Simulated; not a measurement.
## Li2ZnCl4: Cl-35 nuclear quadrupole resonance

Cell: a COD entry, its atoms then relaxed with PBE in this cell.

Space group Fd-3m:1 (No. 227); a = 10.3458 Å.

| site | Wyckoff | site symmetry | x | y | z |
| --- | --- | --- | --- | --- | --- |
| Li | 16d | .-3m | 0.1250 | 0.1250 | 0.6250 |
| Zn | 8a | -43m | 0.7500 | 0.7500 | 0.2500 |
| Cl | 32e | .3m | 0.8785 | 0.8785 | 0.3785 |

One atom of each set is listed; the run and its k-mesh use a cell of 14 atoms with edges of 7.32, 7.32, 7.32 Å.

Method: Kohn–Sham DFT, r2SCAN, plane waves and PAW, scalar-relativistic, 500 eV cutoff, Γ-centred 5×5×5 k-points, Fermi–Dirac smearing 0.02 eV.

Cl-35: I = 3/2, Q = -81.12 mb (year-2017 value). Static lattice, zero field.

Problem. At which frequencies do the Cl-35 NQR lines lie?

Solution. For I = 3/2 there is one line, ν = (|C_Q|/2)(1 + η²/3)^½.

```csv
site,atoms,V_zz (10²¹ V/m²),C_Q (MHz),η,line frequencies (MHz)
Cl,8,11.74,-23.0,0.00,11.5
```

Problem. And for ³⁷Cl (I = 3/2, Q = -63.93 mb) on Cl?

Solution. C_Q scales with Q to -18.1 MHz, with lines at 9.07 MHz.

An axis of threefold or higher order runs through Cl, so V_zz lies along it and η is zero.

The run took 35 s of wall time (35 s of CPU time) and 1.3 GiB at its peak, on 1 thread of Arm Neoverse V1 (aarch64; 8 cores open to the job, memory cap 2.5 GiB, no GPU), a shared host with a load of 0.3 a core.
